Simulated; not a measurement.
Level of theory: DFT PBE, scalar-relativistic, plane waves, PAW. Settings: cutoff 420 eV, Γ-centred meshes spaced at most about 0.3 Å⁻¹, and about 0.25 Å⁻¹ or finer for metals (2π included), Gaussian smearing. No spin polarisation.

Each guess is relaxed in cell and atoms at zero pressure, on a coarse mesh first where it starts far from rest and then on a converged one. The steps can't lower the symmetry of the start, but it can rise. Energies are static (0 K, no zero-point motion).

Two unrelaxed guesses for HfSi2N2:

A.

```xyz
5
Lattice="-1.6859 1.6859 5.2917 1.6859 -1.6859 5.2917 1.6859 1.6859 -5.2917" Properties=species:S:1:pos:R:3 pbc="T T T"
Hf    0.0000    0.0000    0.0000
Si    0.0000    0.0000    3.7360
Si    0.0000    0.0000    6.8475
N     0.0000    1.6859    0.0000
N     1.6859    0.0000    0.0000
```

B.

```xyz
5
Lattice="3.6668 0.0000 0.0000 -1.8334 3.1755 0.0000 0.0000 0.0000 6.2928" Properties=species:S:1:pos:R:3 pbc="T T T"
Hf    0.0000    0.0000    0.0000
Si    1.8334    1.0585    4.6036
Si    0.0000    2.1170    1.6892
N     1.8334    1.0585    2.3264
N     0.0000    2.1170    3.9664
```

Question: Do they relax into the same structure? If not, which is lower?

Answer: No. B ends lower, by 0.44 eV/atom. A: I4/mmm at 12.0 Å³/atom → I4/mmm at 14.4 Å³/atom; B: P-3m1 at 14.7 Å³/atom → P-3m1 at 15.1 Å³/atom. The shortest distance is 2.14 Å (Hf–N) in the end of A and 1.78 Å (Si–N) in the end of B. The end of A holds Si–Si pairs (shortest 2.23 Å); in the end of B the shortest Si–Si distance is 2.90 Å. End of A. Conventional cell: a = 4.280 Å, c = 7.863 Å. Around Hf lie 4 N at 2.14 Å and 2 Si at 2.82 Å; Si is surrounded by 1 Si at 2.23 Å, 4 N at 2.41 Å and 1 Hf at 2.82 Å; N has 2 Hf at 2.14 Å and 4 Si at 2.41 Å. End of B. Conventional cell: a = 2.903 Å, c = 10.336 Å. Hf is surrounded by 6 Hf at 2.90 Å and 6 Si at 3.11 Å; around Si lie 3 N at 1.78 Å, 6 Si at 2.90 Å and 3 Hf at 3.11 Å; around N lie 3 Si at 1.78 Å.

Ends held by symmetry can be saddle points. No dispersion correction is applied, so the spacing and binding between layers, chains or molecules are poorly described (P-3m1), and this can change margins and order among such cells. These runs have no spin–orbit coupling, which can matter for Hf.
